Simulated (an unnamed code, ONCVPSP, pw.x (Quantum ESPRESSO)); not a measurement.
**Cr (Z = 24): does the ONCV potential hold in the solid?**

chromium, optimised norm-conserving Vanderbilt (ONCV), made with ONCVPSP 4.0.1 (PBEsol, scalar-relativistic). Core [Ar], reference 3d5 4s1. Waves: 4s: rc 2.65 bohr, ncon 3, nbas 8, qcut 2.3 1/bohr, 2 projectors, debl 2.9 Ha; p scattering state at 0.27 Ha: rc 2.15 bohr, ncon 5, nbas 8, qcut 4.3 1/bohr, 1 projector; 3d: rc 2.15 bohr, ncon 5, nbas 10, qcut 7.4 1/bohr, 2 projectors, debl 3.4 Ha; f scattering state at 0.08 Ha: rc 2.70 bohr, ncon 4, nbas 7, qcut 3.6 1/bohr, 2 projectors, debl 1.3 Ha. Local part: polynomial inside 2.00 bohr (lpopt 5, dvloc0 -1 Ha). Core correction: polynomial model core, fcfact 0.5.

Atomic tests: cutoffs needed: 22 Ha and 25 Ha (the cutoffs (Ha) at which the residual kinetic energy of the hardest occupied pseudo-wave falls to 1 and 0.1 mHa per electron); ghost test: no bound ghost flagged; GHOST(+) flagged for p at 28.3 eV, s at 68.9 eV, f at 363.5 eV; configuration tests: 1 of 4 tests not solved or not reliable.

Crystal test: fcc Cr in pw.x 7.5, no spin, 16³ k-points, Fermi–Dirac smearing 0.01 Ry, cutoffs 60/240 Ry. The reference is all-electron LAPW (unnamed code) with the same functional, mesh and smearing; V0 and B0 come from Birch–Murnaghan fits to the pressures at five volumes. Errors are pseudo minus all-electron; Δ is the rms difference of the E(V) curves that follow from these fits, minima aligned, over ±6 % about the mean V0. Mesh and smearing are coarse, so the numbers serve the comparison and aren't converged zero-temperature values; the lattice is a test structure that the element need not adopt. Spin polarisation and strong correlation are left out, which matters for this element.

All-electron: a0 = 3.582 Å (V0 = 11.49 Å³/atom), B0 = 256.5 GPa.

**Question.** How far does the potential miss the all-electron equation of state?

**Answer.** mean pressure error (GPa): -8.97; a0 (Å): 3.540; a0 error (%): -1.18; B0 error (%): +5.9; Δ (meV/atom): 23.1. The largest radius (2.70 bohr) exceeds half the bond length (2.40 bohr), so the spheres overlap, which is one possible source of error among others. This is a poor potential for the solid. The generator flags a localised state at positive energy (p at 28 eV). Atomic configuration tests: 1 of 4 tests not solved or not reliable.

| V (Å³/atom) | P all-electron (GPa) | P pseudo (GPa) |
| --- | --- | --- |
| 10.944 | 13.84 | 3.69 |
| 11.232 | 6.14 | -3.38 |
| 11.520 | -0.63 | -9.55 |
| 11.808 | -6.59 | -14.98 |
| 12.096 | -11.83 | -19.72 |

**Question.** At the middle volume, how do free energy and pressure move when the wave cutoff is lowered (ecutrho kept at four times it)?

**Answer.**

| cutoff (Ry) | shift of F (meV/atom) | shift of P (GPa) |
| --- | --- | --- |
| 27 | +8888.1 | -363.50 |
| 36 | +1335.0 | -109.05 |
| 48 | +42.8 | -5.24 |

The 8 pw.x runs together took about 48 s on one core of a shared server CPU.
